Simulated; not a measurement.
Single point with PBEsol, no spin polarisation. Cutoff 420 eV, PAW datasets, 6×6×3 Γ-centred k mesh, methfessel-paxton filling (width 0.0176 eV).

Computed maps in the lattice plane spanned by a (left to right, 4.18 Å, 13 points from zero) and b (bottom to top, 8.19 Å, 25 points from zero), 75° apart, at height 0.250 along c. The fields are smooth PAW ones with compensation charges, not the true ones near nuclei.

Valence density. Digits on a logarithmic scale: 0 up to 0.03 e/Å³, each further digit a factor of 1.6, 9 from 1.3 e/Å³ up:
```
9976555555678
9997644344679
9999653224579
9999753213469
9998643112357
6777542111245
4555432222223
3333323444432
2211234677654
4200135788876
6310146888888
7420146885388
7520035886378
7520024688888
6420012568887
5311001245666
3211111123443
1112222111111
0123343321000
0134566432000
1235799753210
2246999974322
3346999996433
5555799996555
7665678876566
```

ELF. Ten even steps from '0' (0.00) to '9' (0.89):
```
7788521113788
4478742124787
2148862114787
5358873003788
8889873001589
9999861000158
7998620000003
1565201366410
0011015899973
4000038999999
8400069984599
9710069960049
9820048981029
9720016998579
9610002799999
7200000158999
2000000002565
0001111000000
0011222110000
0011222111000
0112111221100
1112100011111
3321100011233
6642100011356
7775211112577
```

Problem. The cell is CsLuZnSe$_{3}$. Which atoms lie within 0.2 Å of this plane, and where (fractions of a and b)?

Solution. Cs at (0.75, 0.50), Zn at (0.46, 0.08), Se at (0.06, 0.87). The whole cell:
```
Cs Lu Zn Se
1.0
     4.18058    0.00000    0.00000
     2.09029   -7.92138    0.00000
     0.00000    0.00000  -10.98015
Cs Lu Zn Se
2 2 2 6
Direct
  0.74838 0.50324 0.25000
  0.25162 0.49676 0.75000
  0.00000 0.00000 0.50000
  0.00000 0.00000 0.00000
  0.45883 0.08234 0.25000
  0.54117 0.91766 0.75000
  0.37814 0.24372 0.45710
  0.62186 0.75628 0.95710
  0.62186 0.75628 0.54290
  0.37814 0.24372 0.04290
  0.06320 0.87360 0.25000
  0.93680 0.12640 0.75000
```

Origin: a known structure type with other elements, at an estimated volume, so it need not be a known compound.

Time and hardware: the run behind this (12 atoms in its input) took 2.6 min on one thread (processor not recorded). The program was a development build.
